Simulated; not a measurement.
Calculated ²⁰⁹Bi nuclear quadrupole resonance for CuBiP2Se6

Cell: a diffraction structure from the COD, its atoms then relaxed with PBE in this cell.

```
Cu Bi P Se
1.0
     6.54100    0.00000    0.00000
    -3.27050    5.66467    0.00000
     0.00000    0.00000   13.26300
Cu Bi P Se
2 2 4 12
Cartesian
  0.0000 0.0000 9.9473
  0.0000 0.0000 3.3157
  0.0000 3.7764 9.9473
  3.2705 1.8882 3.3157
  3.2705 1.8882 8.8068
  3.2705 1.8882 11.0877
  0.0000 3.7764 4.4562
  0.0000 3.7764 2.1753
  1.1491 1.6656 8.2077
  4.5240 0.1623 8.2077
  4.1384 3.8367 8.2077
  2.4026 3.8367 11.6868
  5.3919 1.6656 11.6868
  2.0170 0.1623 11.6868
  2.1214 3.9991 5.0553
  -1.2535 5.5023 5.0553
  -0.8679 1.8279 5.0553
  0.8679 1.8279 1.5762
  -2.1214 3.9991 1.5762
  1.2535 5.5023 1.5762
```

Atoms are numbered from 1 in the order listed; like atoms form one site, named after its first atom.

The numbers come from a DFT calculation (r2SCAN, plane waves and PAW, scalar-relativistic, 500 eV cutoff, Γ-centred 5×5×2 k-points, Fermi–Dirac smearing 0.02 eV).

²⁰⁹Bi: I = 9/2, Q = -516.0 mb (year-2017 value). Static lattice, zero field.

Q: The simulated lines lie at 0.906, 1.81, 2.72, 3.62 MHz. What are |C_Q|, η and |V_zz| at Bi?

A: For I = 9/2 and η = 0 the lines are |C_Q|/24 times 1, 2, 3 and 4; η shifts the lowest up most. Here |C_Q| = 21.7 MHz, η = 0.00 and |V_zz| = 1.74 × 10²¹ V/m². The calculation gives V_zz positive; the lines don't show the sign. The site has 6 Se at 2.97 Å.

An axis of threefold or higher order runs through Bi, so V_zz lies along it and η is zero.

The largest force is 0.3 eV/Å, so the atoms aren't at the calculated equilibrium and relaxing them would move these values. Spin–orbit coupling is left out, which by the program's warning shifts gradients at and beside heavy atoms such as Bi by some per cent, and by up to a factor of two. Newer work puts Q(²⁰⁹Bi) near −420 mb, which would lower these couplings by about a fifth.

The run took 80 s of wall time (79 s of CPU time) and 2.2 GiB at its peak, on 1 thread of Intel Xeon 6975P-C (Granite Rapids) (x86_64; 32 cores open to the job, memory cap 3.0 GiB, no GPU), a shared host with a load of 0.2 a core.
